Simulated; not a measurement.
Input for the program (plane-wave DFT, PAW):

```yaml
crystal:
  lattice:
    - [3.2707358126, 0.0, 0.0]
    - [-1.6353679063, 2.8325403027, 0.0]
    - [0.0, 0.0, 28.0]
  atoms:
    - { symbol: Zn, position: [0.3333333333, 0.6666666667, 0.5] }
    - { symbol: O, position: [0.6666666667, 0.3333333333, 0.5] }
  periodic: [true, true, false]
basis:
  ecutwfc: 420
kpoints:
  mp_grid: { grid: [9, 9, 1] }
  band_path:
    path:
      - [0, 0, 0]
      - [0.5, 0, 0]
      - [0.333333333333, 0.333333333333, 0]
      - [0, 0, 0]
    npoints: 16
hamiltonian:
  xc: pbe
  dispersion: d3bj
scf:
  occupations: { method: gaussian, width: 0.02 }
output:
  forces: true
  stress: true
  eigenvalues: true
  populations: true
  dos: { projected: true, de: 0.02, nscf_kmesh: { grid: [18, 18, 1] } }
  bader: true
```

It can be run as
```bash
dft run input.yaml --threads 1 --pin off --backend cpu --events-out ev --progress --plain --runs-dir out  # memory cap (--max-ram) not shown
```

Method: DFT PBE+D3(BJ), scalar-relativistic, plane waves, PAW.

From the run's log, abridged:

```
Pseudopotentials: kind: paw
Pseudopotential: Zn, paw, valence charge 12, recommended cutoff 420 eV (normal)
Pseudopotential: O, paw, valence charge 6, recommended cutoff 420 eV (normal)
Functional definition: PBE
Crystal: 2 atoms, lattice volume = 259.406 Å³
Basis set: ecut = 420 eV, 5169 PW (Γ), exchange–correlation on 48×48×384 points (8 copies of the dense FFT grid, shifted against one another)
Bands: 13, of which v1, the nominal top of the filled ones, is band 9 counted from 1 (8 counted from 0)
Symmetry: 12 space group operations
Space group: P-6m2 (ITA 187), of the structure as read, at distance tolerance 6.4e-5 Å
k-points: 12 of 81 (time reversal used)
Initial density: superposition of atomic densities (neutral atoms: chi_scale 0, normalization atom), corrected by the library's trained network
Initial wavefunctions: pseudopotential atomic-orbital guess
Functional: x = pbe(κ = 0.804, μ = 0.21951497), c = pbe(β = 0.06672455)
SCF iter   1: F=—  HF=-3886.564945 eV  |F-HF|=—  |Δ(HF+E_count)|=         —  Δρ=1.58e-3  dr2=3.03e-3  ethr=1.77e-3  ⟨swp⟩=8.1  Hψ=1165  notcnv=0
SCF iter   2: F=—  HF=-3886.565922 eV  |F-HF|=—  |Δ(HF+E_count)|=   9.77e-4  Δρ=4.44e-4  dr2=3.38e-4  ethr=1.68e-5  ⟨swp⟩=3.8  Hψ=519  notcnv=0
SCF iter   3: F=—  HF=-3886.566157 eV  |F-HF|=—  |Δ(HF+E_count)|=   2.35e-4  Δρ=3.52e-4  dr2=1.83e-4  ethr=1.88e-6  ⟨swp⟩=2.4  Hψ=330  notcnv=0
SCF iter   4: F=—  HF=-3886.566396 eV  |F-HF|=—  |Δ(HF+E_count)|=   2.39e-4  Δρ=1.89e-4  dr2=4.89e-5  ethr=1.02e-6  ⟨swp⟩=3.2  Hψ=302  notcnv=0
SCF iter   5: F=—  HF=-3886.566510 eV  |F-HF|=—  |Δ(HF+E_count)|=   1.14e-4  Δρ=4.59e-5  dr2=3.44e-6  ethr=2.72e-7  ⟨swp⟩=3.2  Hψ=310  notcnv=0
SCF iter   6: F=-3886.566528 eV  HF=-3886.566527 eV  |F-HF|=1.07e-6  |Δ(HF+E_count)|=   1.65e-5  Δρ=7.52e-6  dr2=9.28e-8  ethr=5.56e-10  ⟨swp⟩=9.2  Hψ=1156  notcnv=0
SCF iter   7: F=-3886.566528 eV  HF=-3886.566528 eV  |F-HF|=4.04e-10  |Δ(HF+E_count)|=   1.13e-6  Δρ=1.93e-6  dr2=6.43e-9  ethr=5.16e-10  ⟨swp⟩=6.3  Hψ=844  notcnv=0
SCF 1 converged in 7 iterations: F = -3886.566528 eV  dr2 = 6.43e-9
SCF converged after 7 iterations
an eigenvalue changed by more than its tolerance at an iteration that met the thresholds in force, so the SCF went on 1 time: the last check found none over its tolerance
Free energy (F): -3886.566528 eV
Harris-Foulkes:  -3886.566528 eV  (|F-HF|=4.04e-10)
Internal energy: -3886.566528 eV  (E = F + TS)
E sigma→0 (E₀):  -3886.566528 eV
Fermi energy:    -4.335242 eV
--- Per-component energies (eV) ---
  E_band       = -191.373077
  E_kinetic    = 304.306038
  E_local      = -22568.842963  (includes V_loc(G=0)·N_el)
  E_nonlocal   = 665.903019
  E_hartree    = 10993.908309
  E_xc         = -209.344924
  E_vxc        = -143.924694  (∫ρ·V_xc dr)
  E_paw        = -1988.459460  (= ΣΔE_a)
  E_vpaw       = -436.636999  (= ΣTr[D̂ρ^β])
  E_aug_tail   = 0.002113  (compensation charges beyond the density's cutoff)
  E_ewald      = 8916.124468
  E_disp       = -0.163128  (pairwise vdW)
  E_smearing   =  0.000000  (= −TS)
--- Forces (eV/Å), atoms counted from 1 ---
  atom   1  Zn     0.00000000     0.00000000     0.00000000
  atom   2  O      0.00000000     0.00000000     0.00000000
--- 2D stress c σ (N/m, compression-positive) ---
        0.009948       0.000000       0.000000
        0.000000       0.009948       0.000000
        0.000000       0.000000       0.000000
  P = ½ c Tr σ = 0.0099 N/m
--- Band table (eV; the first three rows and the last of 12) ---
  k-point 0: bands = ["-22.7044", "-11.3551", "-11.3551", "-9.9809", "-9.9433", "-9.9433", "-7.7502", "-5.1638", "-5.1638", "-3.5069", "-0.7390 (-0.7391°)", "-0.0352", "0.3045"]
  k-point 1: bands = ["-22.6488", "-11.3788", "-11.2719", "-10.0352", "-9.9642", "-9.9481", "-7.5443", "-5.8045", "-5.3738", "-2.8750", "-0.5846 (-0.5847°)", "0.2139", "0.5219"]
  k-point 2: bands = ["-22.5053", "-11.3984", "-11.0399", "-10.2201", "-9.9603", "-9.9220", "-7.0548", "-6.9115", "-5.9072", "-1.7615", "-0.1607 (-0.1607°)", "0.9403", "1.1751"]
  k-point 11: bands = ["-22.1487", "-10.9139", "-10.4524", "-10.1133", "-10.0710", "-9.2900", "-8.9473", "-8.8470", "-5.9233", "1.6451", "2.1376", "3.7857", "4.4349"]
  ° read free of the cell's end (the report's vacuum.weakly_bound_levels)
--- Löwdin populations: 2 sites ---
  site symbol q [e]
     0     Zn     10.5489
     1      O      7.2743
  spilling = 0.009826 (of n_electrons = 18.000000)
--- Bader charges: 2 sites ---
  site symbol charge [e]  shift [e]
     0     Zn      1.2046     0.0145
     1      O     -1.2046     0.0145
  estimated error of the sums over rays = 9.0e-4 e
```

The calculation finished and met its thresholds.

Run time: the PBE+D3(BJ) single point behind this (2 atoms in its input) took 54 s of wall time on one thread (processor not recorded). The program was a development build.
